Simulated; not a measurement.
**Structure relaxation of RbIn3**

Computed with an electronic-structure code, DFT r2SCAN, scalar-relativistic, plane waves, PAW. Cutoff 500 eV, Γ-centred k mesh, Gaussian smearing, no spin polarisation in the final step.

RbIn3 was placed on the Cu3Au (L1_2) structure type (Pm-3m, No. 221), with Rb in place of Au, In in place of Cu, at a guessed volume.

```
Rb In
1.0
     4.80769    0.00000    0.00000
     0.00000    4.80769    0.00000
     0.00000    0.00000    4.80769
Rb In
1 3
Cartesian
  0.0000 0.0000 0.0000
  0.0000 2.4038 2.4038
  2.4038 0.0000 2.4038
  2.4038 2.4038 0.0000
```

Cell and atoms relax at zero pressure; the relaxation can't lower the symmetry of the start. After a coarse first stage the cell is made exact in the group found at 0.06 Å.

The zero of energy is the elements' standard structures at the same level; no fitted shifts are applied.

(1) Which crystal results?

(2) What are its volume, energy, density and gap?

Answers

(1) It keeps Pm-3m (No. 221). The result has the Cu3Au (L1_2) structure. Conventional cell: a = 5.032 Å. Rb has 12 In at 3.56 Å; In is coordinated by 4 Rb at 3.56 Å and 8 In at 3.56 Å.

Space group Pm-3m (No. 221). a = 5.032 Å, b = 5.032 Å, c = 5.032 Å, α = 90.00°, β = 90.00°, γ = 90.00°
| atom | site | symmetry | x | y | z |
| --- | --- | --- | --- | --- | --- |
| Rb | 1a | m-3m | 0.0000 | 0.0000 | 0.0000 |
| In | 3c | 4/mm.m | 0.0000 | 0.5000 | 0.5000 |

(2) The volume per atom is 31.86 Å³, the density is 5.60 g/cm³ and the energy over the elements is 0.07 eV/atom. The gap on the 10×10×10 mesh is 0 eV (a metal).

The final run used a 10×10×10 mesh on its 4-atom cell and 0.10 eV smearing. The k mesh leaves about 4 meV/atom of noise in metals. A structure relaxed within its symmetry needn't be a true minimum.

Cost: 3 runs of about 2.5 core-minutes in all, on Arm Neoverse V1 (shared hosts).